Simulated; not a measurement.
Computed with an electronic-structure code, DFT PBE, scalar-relativistic, plane waves, PAW. Settings: cutoff 420 eV, Γ-centred meshes spaced at most about 0.3 Å⁻¹, and about 0.25 Å⁻¹ or finer for metals (2π included), Gaussian smearing. No spin polarisation.

The zero of energy is the elements' standard structures at the same level; no fitted shifts are applied.

Temperature and zero-point effects are left out. Larger cells and other orderings weren't all tried, so the list isn't exhaustive. The reference form of S is held partly by dispersion forces, which this level lacks.

A search for Zr3MoS gave 5 distinct relaxed structures. Coordination counts Mo or Zr atoms around S (for each partner element, those within 1.25 times its shortest distance or 1.15 times the sum of covalent radii, where it is the nearest in units of that sum or under 1.3). Cells relaxed within their symmetry can be saddle points.

Question: Which structure of Zr3MoS came out lowest?

Answer: The one with space group P4mm (No. 99), reached from: a relaxed cell, shaken at random and relaxed again. It has a = 3.481 Å, c = 8.372 Å, 20.3 Å³/atom, no gap on the mesh. Zr on its first site has 1 S at 2.55 Å, 4 Mo at 2.91 Å, 1 Zr at 3.09 Å and 4 Zr at 3.48 Å; Zr on its second site is surrounded by 1 S at 2.74 Å, 4 Mo at 2.90 Å, 5 Zr at 3.09–3.26 Å and 4 Zr at 3.48 Å; Mo is surrounded by 8 Zr at 2.90–2.91 Å, 4 Mo at 3.48 Å and 1 Zr at 3.66 Å; S is surrounded by 5 Zr at 2.54–2.55 Å and 1 Zr at 2.74 Å; 1 more site not described. Its energy over the elements is −0.62 eV/atom. A negative formation energy is needed for stability but isn't enough: competing phases decide. An observed structure of this formula, if there is one, may be missing.

Space group P4mm (No. 99). a = 3.481 Å, b = 3.481 Å, c = 8.372 Å, α = 90.00°, β = 90.00°, γ = 90.00°
```tsv
atom	site	symmetry	x	y	z
Zr	1a	4mm	0.0000	0.0000	0.3254
Zr	1a	4mm	0.0000	0.0000	0.6941
Zr	1b	4mm	0.5000	0.5000	0.9485
Mo	1b	4mm	0.5000	0.5000	0.5109
S	1a	4mm	0.0000	0.0000	0.0212
```

Question: How much higher is the P4/mmm structure with 24.4 Å³/atom and coordination S 2 (reached from: random cell)?

Answer: 1.92 eV/atom. It has no gap on its mesh.

Question: How much higher is the Pm-3m structure with 21.6 Å³/atom and coordination S 6 (reached from: Ca3GeO type (Pm-3m))?

Answer: 0.52 eV/atom. It has the antiperovskite type. It has no gap on its mesh.

Some types were kept out of the candidates beforehand, so the set may lack a known form.
